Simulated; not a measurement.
Input

```yaml
crystal:
  lattice:
    - [4.6565086307, 0.0, 0.0]
    - [-2.3282543154, 4.0326547671, 0.0]
    - [0.0, 0.0, 2.78989841]
  atoms:
    - { symbol: Zn, position: [0.0, 1.0, 0.0] }
    - { symbol: Zn, position: [0.3333333333, 0.6666666667, 0.5] }
    - { symbol: Zn, position: [0.6666666667, 0.3333333333, 0.5] }
hamiltonian:
  xc: pbe
  pseudopotentials:
    kind: paw
    paw:
      Zn: "pseudopotentials/Zn.paw"
basis:
  ecutwfc: 420
  fft_grid_basis: typed
kpoints:
  mp_grid: { grid: [11, 11, 15], shift: [0, 0, 0] }
magnetization:
  spin_polarized: false
scf:
  occupations: { method: fermi_dirac, width: 0.1 }
output:
  stress: true
```

Terminal output

```
Engine: dft, x86_64-unknown-linux-gnu
Pseudopotentials: kind: paw
Pseudopotential: Zn, paw, valence charge 12, recommended cutoff 420 eV (normal) 
Functional definition: PBE
  parameter kappa = 0.804
  parameter beta = 0.06672455060314922
  exchange = pbe_x(kappa = kappa, mu = beta*pi^2/3)
  correlation = pbe_c(beta = beta)
Crystal: 3 atoms, lattice volume = 52.389 Å³
Basis set: ecut = 420 eV, 1023 PW (Γ)
Bands: 22, of which v1, the nominal top of the filled ones, is band 18 counted from 1 (17 counted from 0)
Symmetry: 24 space group operations
Space group: P6/mmm (ITA 191), of the structure as read, at distance tolerance 3.7e-5 Å
k-points: 128 of 1815
Non-local potential: Zn, projectors of the file, l = 0: 2, l = 1: 2, l = 2: 3, l = 3: 1
PAW form: soft (Blöchl's): semilocal exchange-correlation on the pseudo side does not see the compensation charge
PAW one-centre angular grid: Zn, 590 points (default); XC on 64 Gauss nodes
Initial density: superposition of atomic densities (neutral atoms: chi_scale 0, normalization atom), corrected by the library's trained network
Initial wavefunctions: pseudopotential atomic-orbital guess
Functional: x = pbe(κ = 0.804, μ = 0.2195149727645171), c = pbe(β = 0.06672455060314922)
SCF iter   1: F=—  HF=-9956.715446 eV  |F-HF|=—  |Δ(HF+E_count)|=         —  Δρ=2.52e-3  dr2=2.26e-3  ethr=1.77e-3  ⟨swp⟩=5.7  Hψ=12266  notcnv=0
SCF iter   2: F=—  HF=-9956.714235 eV  |F-HF|=—  |Δ(HF+E_count)|=   1.21e-3  Δρ=1.02e-3  dr2=2.42e-4  ethr=6.27e-6  ⟨swp⟩=2.0  Hψ=5913  notcnv=0
SCF iter   3: F=—  HF=-9956.714051 eV  |F-HF|=—  |Δ(HF+E_count)|=   1.84e-4  Δρ=3.95e-4  dr2=5.56e-5  ethr=6.71e-7  ⟨swp⟩=2.0  Hψ=5043  notcnv=0
SCF iter   4: F=—  HF=-9956.714078 eV  |F-HF|=—  |Δ(HF+E_count)|=   2.72e-5  Δρ=8.99e-5  dr2=2.63e-6  ethr=1.54e-7  ⟨swp⟩=2.0  Hψ=5113  notcnv=0
SCF iter   5: F=—  HF=-9956.714083 eV  |F-HF|=—  |Δ(HF+E_count)|=   4.63e-6  Δρ=1.16e-4  dr2=5.90e-6  ethr=7.30e-9  ⟨swp⟩=2.0  Hψ=5177  notcnv=0
SCF iter   6: F=—  HF=-9956.714081 eV  |F-HF|=—  |Δ(HF+E_count)|=   2.18e-6  Δρ=3.78e-5  dr2=4.08e-7  ethr=7.30e-9  ⟨swp⟩=2.0  Hψ=5101  notcnv=0
SCF iter   7: F=-9956.714081 eV  HF=-9956.714081 eV  |F-HF|=7.86e-8  |Δ(HF+E_count)|=   1.16e-7  Δρ=1.50e-5  dr2=6.73e-8  ethr=2.78e-10  ⟨swp⟩=4.4  Hψ=10585  notcnv=0
SCF 1 converged in 7 iterations: F = -9956.714081 eV  dr2 = 6.73e-8
SCF converged after 7 iterations
Free energy (F): -9956.714081 eV
Harris-Foulkes:  -9956.714081 eV  (|F-HF|=7.86e-8)
Internal energy: -9956.677547 eV  (E = F + TS)
E sigma→0 (E₀):  -9956.695814 eV
Entropy (-TS):   -0.036533 eV (-12.178 meV/atom)
Fermi energy:    9.124386 eV
--- Per-component energies (eV) ---
  E_band       = 89.073546
  E_kinetic    = 389.645965
  E_local      = -4871.420206  (includes V_loc(G=0)·N_el)
  E_nonlocal   = 1834.982781
  E_hartree    = 2035.416231
  E_xc         = -410.294922
  E_vxc        = -153.913977  (∫ρ·V_xc dr)
  E_paw        = -5477.712681  (= ΣΔE_a)
  E_vpaw       = -1181.076100  (= ΣTr[D̂ρ^β])
  E_aug_tail   = -0.001054  (compensation charges beyond the density's cutoff)
  E_ewald      = -3457.293662
  E_smearing   = -0.036533  (= −TS)
  E_closure    = 0.000000  (closes the sum)
  Σ components = -9956.714081   (vs F -9956.714081, Δ=0.00e0)
--- Stress (GPa, compression-positive) ---
       -5.015240       0.000000       0.000000
        0.000000      -5.015240       0.000000
        0.000000       0.000000      -5.481361
  P = ⅓ Tr σ = -5.1706 GPa (-51.706 kbar)
```

Cost: the PBE equation of state behind this (3 atoms in its input) took 11 s of wall time on one thread (processor not recorded). The program was a development build.
